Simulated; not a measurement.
# P2O5: pressure against volume per atom

Results calculated with a development build, not measured. Equation of state of a cubic crystal from periodic Kohn-Sham density functional theory without spin; pressure corrected for the finite basis.

Cell of the first row (space group Pn-3m, No. 224):
```
cell vectors (Å)
   4.9693     0.0000     0.0000
   0.0000     4.9693     0.0000
   0.0000     0.0000     4.9693
atoms (fractions of the cell vectors)
P   0.00000  0.00000  0.00000
P   0.50000  0.50000  0.00000
P   0.50000  0.00000  0.50000
P   0.00000  0.50000  0.50000
O   0.50000  0.00000  0.00000
O   0.00000  0.50000  0.00000
O   0.00000  0.00000  0.50000
O   0.50000  0.50000  0.50000
O   0.75000  0.75000  0.25000
O   0.75000  0.25000  0.75000
O   0.25000  0.75000  0.75000
O   0.75000  0.25000  0.25000
O   0.25000  0.75000  0.25000
O   0.25000  0.25000  0.75000
```

Settings of every row: formula P2O5; structure type cubic X2O5; functional PBE; spin treatment none; k mesh 8x8x8; occupation method fermi-dirac; occupation width 0.061225619 eV; wave cutoff 420 eV; datasets soft-1 PAW; density cutoff ratio 4.

Limits: a cubic model structure, not a phase known at ambient conditions; modest k-mesh, values are not fully converged in k.

| row | volume per atom (Å³) | pressure (GPa) | energy above lowest point (meV/atom) |
| --- | --- | --- | --- |
| 1 | 8.765 | 9.931 | 16.42 |
| 2 | 8.951 | 6.272 | 7.01 |
| 3 | 9.138 | 2.96 | 1.69 |
| 4 | 9.325 | ? | ? |
| 5 | 9.511 | -2.756 | 1.67 |
| 6 | 9.697 | -5.216 | 6.34 |
| 7 | 9.884 | -7.445 | 13.69 |

Question: what pressure should row 4 give?

Worked fit of pressure. Take u = (V_r/V)^(2/3) − 1 with V_r = 9.3245 Å³ an atom, which is twice the finite (Eulerian) strain; such expansions in the strain, on which the Birch-Murnaghan equation of state is built, carry the rest volume and the bulk modulus. The shown rows have u = 0.04212, 0.02763, 0.01356, -0.01312, -0.02578, -0.0381. Least squares give pressure = −0.043 + 214.339 × u + 529.27 × u² GPa; a straight line predicts inner rows, each left out in turn, worse (root mean square 0.31 against 0.011 GPa). The rows lie off it by 0.007, -0.011, -0.001, 0.008, 0.001, -0.004 (root mean square 0.0065 GPa). The pressure vanishes at u = 0.0002, or V = 9.322 Å³ an atom, and there the bulk modulus at fixed shape and fractions is B = −V dP/dV = (2/3)(1 + u) dP/du = 143 GPa. The withheld row has u = -4e-05, so the fit gives −0.043 + 214.339 × (-4e-05) + 529.27 × (-4e-05)² = -0.052 GPa.

The calculation gave -0.039 GPa. The fit lies 0.013 GPa (33 % of the value, 0.075 % of the column's range) below it; its largest miss of a shown row is 0.011 GPa.

The other values of row 4: energy above lowest point 0 meV/atom.
